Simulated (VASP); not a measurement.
Runs of VASP 6.6.1 on Cu5C2. The cell holds a slab with vacuum, 7 atoms: a = 2.556 Å, b = 2.556 Å, c = 24.948 Å, α = 90.00°, β = 90.00°, γ = 120.00°. The cell was built by a generator and needn't be a form met in nature.

```csv
level,potentials or basis,gap on the mesh (eV),largest force (eV/Å)
PBE+TS,"VASP PAW PBE potentials, release 64 (Cu, C)",none,0.17
PBE+D4,"VASP PAW PBE potentials, release 64 (Cu, C)",none,0.16
PBE,"VASP PAW PBE potentials, release 64 (Cu, C)",none,0.03
PBE+D3(BJ),"VASP PAW PBE potentials, release 64 (Cu, C)",none,0.16
LDA,"VASP PAW LDA potentials, release 64 (Cu, C)",none,(a)
```

Alike in all rows: task single point; no spin polarisation; cell as given; k mesh 12 × 12 × 1; cutoff (eV) 520; smearing fermi-dirac 0.05 eV.

Fill in the values left out.

(a) 0.49.

Caveats: atom-pairwise D2, TS and ULG terms overbind metals (some runs).

A gap of «none» marks a metal or a gap under the smearing width.

Cost: 5 timed runs behind this (inputs of 7 atoms) needed 96 s to 1.8 min of wall time each (median 1.7 min), on one MPI rank of Intel Xeon 6975P-C (Granite Rapids). The hosts were shared with other jobs.
